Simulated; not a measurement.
Method: DFT PBE, scalar-relativistic, plane waves, PAW. Several structures of Ta3Sb from a search were relaxed, and the powder pattern of one of them was computed from 10° to 70° in 2θ (λ = 1.5406 Å).

Cu Kα1 powder pattern (kinematic, no thermal factors).
| 2θ (°) | relative intensity |
| --- | --- |
| 17.26 | 4 |
| 24.89 | 1 |
| 34.93 | 23 |
| 36.05 | 29 |
| 39.47 | 100 |
| 40.23 | 1 |
| 50.44 | 2 |
| 51.07 | 16 |
| 56.85 | 1 |
| 62.64 | 17 |
| 67.11 | 22 |

Question: Which structure gives it?
A.

```cif
data_structure
_symmetry_space_group_name_H-M 'Pm-3m'
_symmetry_Int_Tables_number 221
_cell_length_a 4.2144
_cell_length_b 4.2144
_cell_length_c 4.2144
_cell_angle_alpha 90.000
_cell_angle_beta 90.000
_cell_angle_gamma 90.000
_cell_volume 74.85
loop_
_atom_site_label
_atom_site_type_symbol
_atom_site_symmetry_multiplicity
_atom_site_Wyckoff_symbol
_atom_site_fract_x
_atom_site_fract_y
_atom_site_fract_z
_atom_site_occupancy
Ta1 Ta 3 c 0.50000 0.50000 0.00000 1
Sb1 Sb 1 a 0.00000 0.00000 0.00000 1
```

B.

```cif
data_structure
_symmetry_space_group_name_H-M 'P6_3/mmc'
_symmetry_Int_Tables_number 194
_cell_length_a 5.9278
_cell_length_b 5.9278
_cell_length_c 4.9789
_cell_angle_alpha 90.000
_cell_angle_beta 90.000
_cell_angle_gamma 120.000
_cell_volume 151.51
loop_
_atom_site_label
_atom_site_type_symbol
_atom_site_symmetry_multiplicity
_atom_site_Wyckoff_symbol
_atom_site_fract_x
_atom_site_fract_y
_atom_site_fract_z
_atom_site_occupancy
Ta1 Ta 6 h 0.84149 0.15851 0.25000 1
Sb1 Sb 2 c 0.33333 0.66667 0.25000 1
```

C.

```cif
data_structure
_symmetry_space_group_name_H-M 'Pm-3n'
_symmetry_Int_Tables_number 223
_cell_length_a 5.2972
_cell_length_b 5.2972
_cell_length_c 5.2972
_cell_angle_alpha 90.000
_cell_angle_beta 90.000
_cell_angle_gamma 90.000
_cell_volume 148.64
loop_
_atom_site_label
_atom_site_type_symbol
_atom_site_symmetry_multiplicity
_atom_site_Wyckoff_symbol
_atom_site_fract_x
_atom_site_fract_y
_atom_site_fract_z
_atom_site_occupancy
Ta1 Ta 6 c 0.25000 0.00000 0.50000 1
Sb1 Sb 2 a 0.00000 0.00000 0.00000 1
```

Answer: B. Its strongest line, at 2θ = 39.47°, has d = λ/(2 sin θ) = 2.281 Å and is the (2 0 1) reflection of the conventional P6_3/mmc cell with a = 5.928 Å, c = 4.979 Å. The others have their strongest lines at 36.9° (Pm-3m); 38.0° (Pm-3n). In energy it lies 149 meV/atom above the lowest of those shown.

These are computed cells and needn't be stable.

Timing: 3 of the runs behind this (PBE cell relaxation; inputs of 4 to 8 atoms) took 54 s to 2.9 min of wall time each, on one thread of Arm Neoverse V2. Launch command: `dft run input.yaml --threads 1 --pin off --max-ram 2560MiB --backend cpu --events-out ev --progress --plain --runs-dir out`. The hosts were shared, and the program was a development build.
